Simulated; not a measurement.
The system is SnS.

```
CELL_PARAMETERS angstrom
3.66318 0.00000 0.00000
0.00000 3.66318 0.00000
0.00000 0.00000 3.66318
ATOMIC_POSITIONS crystal
Sn 0.00000 0.00000 0.00000
S 0.50000 0.50000 0.50000
```

The cell was built by a generator and needn't be a form met in nature.

* Program: an electronic-structure code
* Task: relaxation of cell and atoms
* Functional: PBEsol
* Dispersion: D4
* Potentials or basis: built-in PAW
* Cutoff: 420 eV (not typed: the program's choice for these potentials)
* k mesh: 7 × 7 × 7
* Occupations: fermi-dirac, width 0.05 eV
* Spin: no spin polarisation

At the start: volume 24.58 Å³/atom.

Q: Where does the relaxation end?

A: It ends after 6 steps and the volume is 20.63 Å³/atom (-16.1 %); space group Pm-3m (No. 221, to 0.05 Å).

Step by step:
```csv
step,energy change (eV),largest force (eV/Å),volume (Å³)
1,0.0000,0.0000,49.16
2,-0.1486,0.0000,45.63
3,-0.2135,0.0000,39.29
4,-0.2334,0.0000,41.45
5,-0.2336,0.0000,41.25
6,-0.2325,0.0000,41.25
```

Final structure:
```
CELL_PARAMETERS angstrom
3.45529 0.00000 0.00000
0.00000 3.45529 0.00000
0.00000 0.00000 3.45529
ATOMIC_POSITIONS crystal
Sn 0.00000 0.00000 0.00000
S 0.50000 0.50000 0.50000
```

Caveat: the volume moved by over 15 %; the plane-wave basis is chosen anew once the cell has moved, so the energies of steps on either side of that aren't comparable; pairwise dispersion overbinds metals, which lowers pressure and volume; the PAW data sets come from PBE, with cores solved anew for the run's functional, which leaves a small shift of forces and pressure.

Cost: the PBEsol+D4 cell relaxation behind this (2 atoms in its input) took 4 s of wall time on 2 threads of Arm Neoverse V1, with a peak memory of 0.3 GiB. Launch command: `dft run input.yaml --threads 2 --pin off --max-ram 5632MiB --backend cpu --events-out ev --progress --plain --runs-dir out`. The host was shared with other jobs. The program was a development build.
